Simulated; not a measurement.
Level of theory: DFT PBE, scalar-relativistic, plane waves, PAW. Settings: cutoff 420 eV, Γ-centred meshes spaced at most about 0.3 Å⁻¹, and about 0.25 Å⁻¹ or finer for metals (2π included), Gaussian smearing. No spin polarisation in the final relaxations.

These are static total energies at zero pressure. All come from trial cells, and lower structures may exist.

Question: Order these relaxed structures of Mg₂Zr₃ by energy, lowest first, with the energy over the lowest of them.
A.

```
CELL_PARAMETERS angstrom
5.11167 0.00000 0.00000
0.00000 5.11167 0.00000
0.00000 0.00000 5.11167
ATOMIC_POSITIONS crystal
Mg 0.00000 0.00000 0.00000
Mg 0.50000 0.50000 0.50000
Zr 0.00000 0.50000 0.50000
Zr 0.50000 0.00000 0.50000
Zr 0.50000 0.50000 0.00000
```

B.

```
CELL_PARAMETERS angstrom
4.80865 0.00000 0.00000
-2.40433 4.16441 0.00000
0.00000 0.00000 5.97149
ATOMIC_POSITIONS crystal
Mg 0.66667 0.33333 0.35194
Mg 0.33333 0.66667 0.64806
Zr 0.33333 0.66667 0.14613
Zr 0.00000 0.00000 0.50000
Zr 0.66667 0.33333 0.85387
```

C.

```
CELL_PARAMETERS angstrom
4.92346 0.00000 0.00000
-2.46173 4.26384 0.00000
0.00000 0.00000 6.26921
ATOMIC_POSITIONS crystal
Mg 0.66667 0.33333 0.36028
Mg 0.33333 0.66667 0.63972
Zr 0.66667 0.33333 0.88040
Zr 0.33333 0.66667 0.11960
Zr 0.00000 0.00000 0.00000
```

Answer: C (0 meV/atom), B (38 meV/atom), A (576 meV/atom). Forms: C P-3m1; B P-3m1; A Pm-3m. Counting all near atoms (those within 1.25 times the shortest distance at each site; a plus sign parts nearer from farther groups; a slash parts the counts of unlike sites): C has Mg 11, Zr 11/6+6; B has Mg 11, Zr 11/6+6; A has Mg 6/12+8, Zr 2. Even the lowest lies +0.43 eV/atom against the elements.

Cells relaxed within their symmetry can be saddle points. Some types were kept out of the candidates beforehand, so the set may lack a known form.

Time and hardware: 3 of the runs behind this (PBE cell relaxation; inputs of 5 atoms) needed 28 s to 2 min of wall time each, on one thread of Arm Neoverse V1. Launch command: `dft run input.yaml --threads 1 --pin off --max-ram 2560MiB --backend cpu --events-out ev --progress --plain --runs-dir out`. The hosts were shared, so the times are rough. The program was a development build.
